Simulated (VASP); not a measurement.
## AlAs (zincblende): one GW calculation on PBE orbitals in two programs

```xyz
2
Lattice="0.0000 2.8389 2.8389 2.8389 0.0000 2.8389 2.8389 2.8389 0.0000" Properties=species:S:1:pos:R:3 pbc="T T T"
Al    0.0000    0.0000    0.0000
As    1.4195    1.4195    1.4195
```

Datasets and cutoffs are each program's own. VASP's cell holds 8 valence electrons and the unnamed code's 18. Both sum 339 empty bands with a screening cutoff of 220 eV, short of the basis and mesh limit, and the G₀W₀ gap is that of the linearised levels of the first step.

Cutoffs: 400 eV in VASP, 420 eV in the unnamed code. k meshes: 4×4×4 and 4×4×4.

```csv
,VASP,unnamed code
PBE gap on the mesh,1.43 eV,1.44 eV
G₀W₀ gap on the mesh,2.08 eV,2.14 eV
```
